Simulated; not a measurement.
# KCl (Fm-3m): the volume at zero pressure

Where does the pressure of KCl (Fm-3m) vanish?

Program: an electronic-structure code. Level of theory: DFT r²SCAN, scalar-relativistic, plane waves, PAW. These are calculated values, not measurements.

**What was measured.**

A printed reference work, data compilation reports, for a bulk crystal of KCl at 298.15 K: lattice constant a 6.29294 Å.

How close the calculation comes is told below.

### 1 The starting structure

The structure is cubic, space group Fm-3m (No. 225). Conventional cell: a = 6.293 Å, b = 6.293 Å, c = 6.293 Å, α = 90.00°, β = 90.00°, γ = 90.00°. Around K (site symmetry m-3m) lie 6 Cl at 3.15 Å. Cl (site symmetry m-3m) is surrounded by 6 K at 3.15 Å.

As a file:

```
K Cl
1.0
     0.00000    3.14647    3.14647
     3.14647    0.00000    3.14647
     3.14647    3.14647    0.00000
K Cl
1 1
Cartesian
  0.0000 0.0000 0.0000
  3.1465 3.1465 3.1465
```

### 2 First run, at the start cell

The input, input.yaml:

```yaml
crystal:
  lattice:
    - [0.0, 3.14647, 3.14647]
    - [3.14647, 0.0, 3.14647]
    - [3.14647, 3.14647, 0.0]
  atoms:
    - { symbol: K, position: [0.0, 0.0, 0.0] }
    - { symbol: Cl, position: [0.5, 0.5, 0.5] }
basis:
  ecutwfc: 420
  ecutrho_ratio: 4
kpoints:
  mp_grid: { grid: [6, 6, 6] }
hamiltonian:
  xc: pbe
scf:
  occupations: { method: gaussian, width: 0.05 }
output:
  forces: true
  stress: true
  eigenvalues: true
```

Started as:

```
> dft run input.yaml --threads 1 --pin off --max-ram 2560MiB --backend cpu --events-out ev --progress --plain --runs-dir out
```

The log of the run (excerpt; [...] marks lines left out):

```text
Warning: RAYON_NUM_THREADS=1 ignored (pool sized by the plan → 1); use --threads N
[...]
Pseudopotentials: kind: paw
Pseudopotential: K, paw, valence charge 9, recommended cutoff 420 eV (normal), K.paw
Pseudopotential: Cl, paw, valence charge 7, recommended cutoff 420 eV (normal), Cl.paw
Functional definition: PBE
[...]
Crystal: 2 atoms, lattice volume = 62.302 Å³
Basis set: ecut = 420 eV, 1243 PW (Γ), exchange–correlation on 60×60×60 points (8 copies of the dense FFT grid, shifted against one another)
Bands: 12, of which v1, the nominal top of the filled ones, is band 8 counted from 1 (7 counted from 0)
Symmetry: 48 space group operations
Space group: Fm-3m (ITA 225), of the structure as read, at distance tolerance 4.0e-5 Å
k-points: 16 of 216
[...]
SCF iter   1: F=—  HF=-2621.220310 eV  |F-HF|=—  |Δ(HF+E_count)|=         —  Δρ=2.03e-4  dr2=1.43e-5  ethr=1.77e-3  ⟨swp⟩=5.8  Hψ=1201  notcnv=0
[...]
SCF iter   6: F=-2621.220065 eV  HF=-2621.220065 eV  |F-HF|=2.70e-9  |Δ(HF+E_count)|=   5.09e-8  Δρ=2.03e-6  dr2=3.35e-9  ethr=6.25e-10  ⟨swp⟩=4.1  Hψ=571  notcnv=0
[...]
SCF converged after 6 iterations
Free energy (F): -2621.220065 eV
[...]
E sigma→0 (E₀):  -2621.220065 eV
Fermi energy:    3.448213 eV
[...]
--- Forces (eV/Å), atoms counted from 1 ---
  atom   1  K     -0.00000000     0.00000000     0.00000000
  atom   2  Cl     0.00000000    -0.00000000    -0.00000000
[...]
--- Stress (GPa, compression-positive) ---
        0.754908       0.000000       0.000000
       -0.000000       0.754908      -0.000000
        0.000000      -0.000000       0.754908
  P = ⅓ Tr σ = 0.7549 GPa (7.549 kbar)
--- Band table (eV; the first three rows and the last of 16) ---
  k-point 0: bands = ["-26.3384", "-11.2636", "-9.7995", "-9.7995", "-9.7995", "0.8534", "0.8534", "0.8534", "6.0425", "9.2167", "9.2167", "9.2167"]
[...]
```

Run time: 0.44 s. Hardware: 1 thread of AMD EPYC 9R45 (Zen 5), shared host; peak memory 0.31 GiB.

Read off: volume 31.151 Å³/atom, pressure 0.75 GPa, mesh gap 5.19 eV.

### 3 A new volume, run 2

Changes to input.yaml since step 2:

```diff
@@ -2,5 +2,5 @@
   lattice:
-    - [0.0, 3.14647, 3.14647]
-    - [3.14647, 0.0, 3.14647]
-    - [3.14647, 3.14647, 0.0]
+    - [0.0, 3.151739604, 3.151739604]
+    - [3.151739604, 0.0, 3.151739604]
+    - [3.151739604, 3.151739604, 0.0]
   atoms:
```

Started as:

```
> dft run input.yaml --threads 1 --pin off --max-ram 2560MiB --backend cpu --events-out ev --progress --plain --runs-dir out
```

The log of the run (excerpt; [...] marks lines left out):

```text
Warning: RAYON_NUM_THREADS=1 ignored (pool sized by the plan → 1); use --threads N
[...]
[... 4 set-up lines as earlier in the session ...]
[...]
Crystal: 2 atoms, lattice volume = 62.615 Å³
Basis set: ecut = 420 eV, 1243 PW (Γ), exchange–correlation on 60×60×60 points (8 copies of the dense FFT grid, shifted against one another)
Bands: 12, of which v1, the nominal top of the filled ones, is band 8 counted from 1 (7 counted from 0)
[... 2 set-up lines as earlier in the session ...]
k-points: 16 of 216
[...]
SCF iter   1: F=—  HF=-2621.221690 eV  |F-HF|=—  |Δ(HF+E_count)|=         —  Δρ=2.35e-4  dr2=2.28e-5  ethr=1.77e-3  ⟨swp⟩=5.8  Hψ=1195  notcnv=0
[...]
SCF iter   6: F=-2621.221445 eV  HF=-2621.221445 eV  |F-HF|=2.73e-9  |Δ(HF+E_count)|=   6.85e-8  Δρ=2.02e-6  dr2=3.42e-9  ethr=6.25e-10  ⟨swp⟩=4.0  Hψ=564  notcnv=0
[...]
SCF converged after 6 iterations
Free energy (F): -2621.221445 eV
[...]
E sigma→0 (E₀):  -2621.221445 eV
Fermi energy:    3.406152 eV
[...]
--- Forces (eV/Å), atoms counted from 1 ---
  atom   1  K     -0.00000000     0.00000000     0.00000000
  atom   2  Cl     0.00000000     0.00000000     0.00000000
[...]
--- Stress (GPa, compression-positive) ---
        0.656660       0.000000      -0.000000
        0.000000       0.656660       0.000000
        0.000000       0.000000       0.656660
  P = ⅓ Tr σ = 0.6567 GPa (6.567 kbar)
--- Band table (eV; the first three rows and the last of 16) ---
  k-point 0: bands = ["-26.3840", "-11.2914", "-9.8451", "-9.8451", "-9.8451", "0.8200", "0.8200", "0.8200", "5.9917", "9.1805", "9.1805", "9.1805"]
[...]
```

Run time: 0.45 s. Hardware: 1 thread of AMD EPYC 9R45 (Zen 5), shared host; peak memory 0.31 GiB.

Read off: volume 31.308 Å³/atom, pressure 0.66 GPa, gap on the mesh 5.17 eV.

### 4 Next volume, run 3

Changes to input.yaml since step 3:

```diff
@@ -2,5 +2,5 @@
   lattice:
-    - [0.0, 3.151739604, 3.151739604]
-    - [3.151739604, 0.0, 3.151739604]
-    - [3.151739604, 3.151739604, 0.0]
+    - [0.0, 3.1906643355, 3.1906643355]
+    - [3.1906643355, 0.0, 3.1906643355]
+    - [3.1906643355, 3.1906643355, 0.0]
   atoms:
```

Started as:

```
> dft run input.yaml --threads 1 --pin off --max-ram 2560MiB --backend cpu --events-out ev --progress --plain --runs-dir out
```

The log of the run (excerpt; [...] marks lines left out):

```text
Warning: RAYON_NUM_THREADS=1 ignored (pool sized by the plan → 1); use --threads N
[...]
[... 4 set-up lines as earlier in the session ...]
[...]
Crystal: 2 atoms, lattice volume = 64.964 Å³
Basis set: ecut = 420 eV, 1243 PW (Γ), exchange–correlation on 64×64×64 points (8 copies of the dense FFT grid, shifted against one another)
Bands: 12, of which v1, the nominal top of the filled ones, is band 8 counted from 1 (7 counted from 0)
[... 2 set-up lines as earlier in the session ...]
k-points: 16 of 216
[...]
SCF iter   1: F=—  HF=-2621.226338 eV  |F-HF|=—  |Δ(HF+E_count)|=         —  Δρ=2.04e-4  dr2=1.82e-5  ethr=1.77e-3  ⟨swp⟩=6.0  Hψ=1193  notcnv=0
[...]
SCF iter   6: F=-2621.226108 eV  HF=-2621.226108 eV  |F-HF|=1.34e-9  |Δ(HF+E_count)|=   2.96e-8  Δρ=1.13e-6  dr2=5.14e-10  ethr=1.53e-10  ⟨swp⟩=2.0  Hψ=688  notcnv=0
[...]
SCF converged after 6 iterations
Free energy (F): -2621.226108 eV
[...]
E sigma→0 (E₀):  -2621.226108 eV
Fermi energy:    3.106012 eV
[...]
--- Forces (eV/Å), atoms counted from 1 ---
  atom   1  K     -0.00000000     0.00000000    -0.00000000
  atom   2  Cl     0.00000000    -0.00000000    -0.00000000
[...]
--- Stress (GPa, compression-positive) ---
        0.002303      -0.000000       0.000000
       -0.000000       0.002303      -0.000000
       -0.000000       0.000000       0.002303
  P = ⅓ Tr σ = 0.0023 GPa (0.023 kbar)
--- Band table (eV; the first three rows and the last of 16) ---
  k-point 0: bands = ["-26.7138", "-11.4899", "-10.1741", "-10.1741", "-10.1741", "0.5820", "0.5820", "0.5820", "5.6295", "8.9190", "8.9190", "8.9190"]
[...]
```

It took 0.48 s on 1 thread of AMD EPYC 9R45 (Zen 5), shared host; peak memory 0.31 GiB.

This gives: volume 32.482 Å³/atom, pressure 0.00 GPa, gap on the mesh 5.05 eV.

### 5 Another level, run 4

Changes to input.yaml since step 4:

```diff
@@ -9,3 +9,3 @@
 basis:
-  ecutwfc: 420
+  ecutwfc: 500
   ecutrho_ratio: 4
@@ -14,3 +14,3 @@
 hamiltonian:
-  xc: pbe
+  xc: r2scan
 scf:
```

Started as:

```
> dft run input.yaml --threads 1 --pin off --max-ram 2560MiB --backend cpu --events-out ev --progress --plain --runs-dir out
```

The log of the run (excerpt; [...] marks lines left out):

```text
Warning: RAYON_NUM_THREADS=1 ignored (pool sized by the plan → 1); use --threads N
[...]
[... 1 set-up line as earlier in the session ...]
Pseudopotential: K, paw, valence charge 9, recommended cutoff 500 eV (meta_gga), K.paw
Pseudopotential: Cl, paw, valence charge 7, recommended cutoff 500 eV (meta_gga), Cl.paw
Functional definition: r2SCAN
[...]
Crystal: 2 atoms, lattice volume = 64.964 Å³
Basis set: ecut = 500 eV, 1639 PW (Γ), exchange–correlation on 144×144×144 points (64 copies of the dense FFT grid, shifted against one another)
Bands: 12, of which v1, the nominal top of the filled ones, is band 8 counted from 1 (7 counted from 0)
[... 2 set-up lines as earlier in the session ...]
k-points: 16 of 216
[...]
SCF iter   1: F=—  HF=-2630.449511 eV  |F-HF|=—  |Δ(HF+E_count)|=         —  Δρ=3.82e-3  dr2=5.10e-3  dr2_τ=1.30e-3  ethr=1.77e-3  ⟨swp⟩=6.2  Hψ=1258  notcnv=0
[...]
SCF iter   6: F=-2630.466873 eV  HF=-2630.466873 eV  |F-HF|=4.43e-10  |Δ(HF+E_count)|=   2.56e-8  Δρ=2.45e-6  dr2=3.30e-9  dr2_τ=4.11e-10  ethr=1.50e-10  ⟨swp⟩=2.6  Hψ=836  notcnv=0
[...]
SCF converged after 6 iterations
Free energy (F): -2630.466873 eV
[...]
E sigma→0 (E₀):  -2630.466873 eV
Fermi energy:    3.004971 eV
[...]
--- Forces (eV/Å), atoms counted from 1 ---
  atom   1  K     -0.00000000    -0.00000000     0.00000000
  atom   2  Cl     0.00000000     0.00000000     0.00000000
[...]
--- Stress (GPa, compression-positive) ---
       -0.721584       0.000000      -0.000000
       -0.000000      -0.721584       0.000000
       -0.000000      -0.000000      -0.721584
  P = ⅓ Tr σ = -0.7216 GPa (-7.216 kbar)
--- Band table (eV; the first three rows and the last of 16) ---
  k-point 0: bands = ["-28.1370", "-12.4528", "-10.8267", "-10.8267", "-10.8267", "0.1641", "0.1641", "0.1641", "5.8454", "9.1580", "9.1580", "9.1580"]
[...]
```

Run time: 1.4 s. Hardware: 1 thread of AMD EPYC 9R45 (Zen 5), shared host; peak memory 0.51 GiB.

Read off: volume 32.482 Å³/atom, pressure -0.72 GPa, gap on the mesh 5.68 eV.

### 6 A new volume, run 5

Changes to input.yaml since step 5:

```diff
@@ -2,5 +2,5 @@
   lattice:
-    - [0.0, 3.1906643355, 3.1906643355]
-    - [3.1906643355, 0.0, 3.1906643355]
-    - [3.1906643355, 3.1906643355, 0.0]
+    - [0.0, 3.1855398139, 3.1855398139]
+    - [3.1855398139, 0.0, 3.1855398139]
+    - [3.1855398139, 3.1855398139, 0.0]
   atoms:
```

Started as:

```
> dft run input.yaml --threads 1 --pin off --max-ram 2560MiB --backend cpu --events-out ev --progress --plain --runs-dir out
```

The log of the run (excerpt; [...] marks lines left out):

```text
Warning: RAYON_NUM_THREADS=1 ignored (pool sized by the plan → 1); use --threads N
[...]
[... 4 set-up lines as earlier in the session ...]
[...]
Crystal: 2 atoms, lattice volume = 64.652 Å³
Basis set: ecut = 500 eV, 1639 PW (Γ), exchange–correlation on 144×144×144 points (64 copies of the dense FFT grid, shifted against one another)
Bands: 12, of which v1, the nominal top of the filled ones, is band 8 counted from 1 (7 counted from 0)
[... 2 set-up lines as earlier in the session ...]
k-points: 16 of 216
[...]
SCF iter   1: F=—  HF=-2630.450791 eV  |F-HF|=—  |Δ(HF+E_count)|=         —  Δρ=3.85e-3  dr2=5.18e-3  dr2_τ=1.32e-3  ethr=1.77e-3  ⟨swp⟩=6.1  Hψ=1258  notcnv=0
[...]
SCF iter   6: F=-2630.468208 eV  HF=-2630.468208 eV  |F-HF|=3.88e-10  |Δ(HF+E_count)|=   2.67e-8  Δρ=2.26e-6  dr2=2.60e-9  dr2_τ=3.64e-10  ethr=1.35e-10  ⟨swp⟩=2.6  Hψ=835  notcnv=0
[...]
SCF converged after 6 iterations
Free energy (F): -2630.468208 eV
[...]
E sigma→0 (E₀):  -2630.468208 eV
Fermi energy:    3.043396 eV
[...]
--- Forces (eV/Å), atoms counted from 1 ---
  atom   1  K     -0.00000000     0.00000000     0.00000000
  atom   2  Cl     0.00000000    -0.00000000    -0.00000000
[...]
--- Stress (GPa, compression-positive) ---
       -0.645959       0.000000       0.000000
       -0.000000      -0.645959      -0.000000
       -0.000000       0.000000      -0.645959
  P = ⅓ Tr σ = -0.6460 GPa (-6.460 kbar)
--- Band table (eV; the first three rows and the last of 16) ---
  k-point 0: bands = ["-28.0943", "-12.4276", "-10.7841", "-10.7841", "-10.7841", "0.1944", "0.1944", "0.1944", "5.8919", "9.1910", "9.1910", "9.1910"]
[...]
```

Run time: 1.4 s. Hardware: 1 thread of AMD EPYC 9R45 (Zen 5), shared host; peak memory 0.51 GiB.

Result: volume 32.326 Å³/atom, pressure -0.65 GPa, gap on the mesh 5.70 eV.

### 7 Next volume, run 6

Changes to input.yaml since step 6:

```diff
@@ -2,5 +2,5 @@
   lattice:
-    - [0.0, 3.1855398139, 3.1855398139]
-    - [3.1855398139, 0.0, 3.1855398139]
-    - [3.1855398139, 3.1855398139, 0.0]
+    - [0.0, 3.1460609678, 3.1460609678]
+    - [3.1460609678, 0.0, 3.1460609678]
+    - [3.1460609678, 3.1460609678, 0.0]
   atoms:
```

Started as:

```
> dft run input.yaml --threads 1 --pin off --max-ram 2560MiB --backend cpu --events-out ev --progress --plain --runs-dir out
```

The log of the run (excerpt; [...] marks lines left out):

```text
Warning: RAYON_NUM_THREADS=1 ignored (pool sized by the plan → 1); use --threads N
[...]
[... 4 set-up lines as earlier in the session ...]
[...]
Crystal: 2 atoms, lattice volume = 62.278 Å³
Basis set: ecut = 500 eV, 1591 PW (Γ), exchange–correlation on 144×144×144 points (64 copies of the dense FFT grid, shifted against one another)
Bands: 12, of which v1, the nominal top of the filled ones, is band 8 counted from 1 (7 counted from 0)
[... 2 set-up lines as earlier in the session ...]
k-points: 16 of 216
[...]
SCF iter   1: F=—  HF=-2630.455105 eV  |F-HF|=—  |Δ(HF+E_count)|=         —  Δρ=3.87e-3  dr2=4.93e-3  dr2_τ=1.48e-3  ethr=1.77e-3  ⟨swp⟩=6.1  Hψ=1250  notcnv=0
[...]
SCF iter   6: F=-2630.473108 eV  HF=-2630.473108 eV  |F-HF|=6.87e-10  |Δ(HF+E_count)|=   2.33e-8  Δρ=2.43e-6  dr2=3.29e-9  dr2_τ=3.78e-10  ethr=1.37e-10  ⟨swp⟩=2.6  Hψ=822  notcnv=0
[...]
SCF converged after 6 iterations
Free energy (F): -2630.473108 eV
[...]
E sigma→0 (E₀):  -2630.473108 eV
Fermi energy:    3.350393 eV
[...]
--- Forces (eV/Å), atoms counted from 1 ---
  atom   1  K     -0.00000000     0.00000000    -0.00000000
  atom   2  Cl     0.00000000    -0.00000000    -0.00000000
[...]
--- Stress (GPa, compression-positive) ---
        0.008608       0.000000       0.000000
        0.000000       0.008608       0.000000
        0.000000       0.000000       0.008608
  P = ⅓ Tr σ = 0.0086 GPa (0.086 kbar)
--- Band table (eV; the first three rows and the last of 16) ---
  k-point 0: bands = ["-27.7580", "-12.2266", "-10.4490", "-10.4490", "-10.4490", "0.4366", "0.4366", "0.4366", "6.2637", "9.4506", "9.4506", "9.4506"]
[...]
```

Run time: 1.4 s. Hardware: 1 thread of AMD EPYC 9R45 (Zen 5), shared host; peak memory 0.51 GiB.

Read off: volume 31.139 Å³/atom, pressure 0.01 GPa, gap on the mesh 5.83 eV.

### 8 The runs together

```tsv
run	functional	volume (Å³/atom)	pressure (GPa)	energy from the first of its functional (meV/atom)	k mesh
1	PBE	31.151	0.75	0.0	6×6×6
2	PBE	31.308	0.66	-0.7	6×6×6
3	PBE	32.482	0.00	-3.0	6×6×6
4	r2SCAN	32.482	-0.72	0.0	6×6×6
5	r2SCAN	32.326	-0.65	-0.7	6×6×6
6	r2SCAN	31.139	0.01	-3.1	6×6×6
```

The functional changes along the chain: a cheaper one finds the volume first.

### 9 Outcome

```
         quantity                                                                      value
           volume                                                             31.139 Å³/atom
         pressure                                                                   0.01 GPa
conventional cell  a = 6.292 Å, b = 6.292 Å, c = 6.292 Å, α = 90.00°, β = 90.00°, γ = 90.00°
  gap on the mesh                                                                    5.83 eV
```

**Reading.** The volume went from 31.15 to 31.14 Å³/atom (-0.0 %), where 0.01 GPa is left. A measured lattice constant a of KCl is 6.29294 Å (298.15 K; a printed reference work, data compilation); the calculated 6.292 Å misses it by 0.0 %. The calculation has no thermal expansion or zero-point motion.

The gaps are Kohn-Sham values of a semilocal functional, not quasiparticle or optical gaps. Such gaps usually fall short of the measured ones.
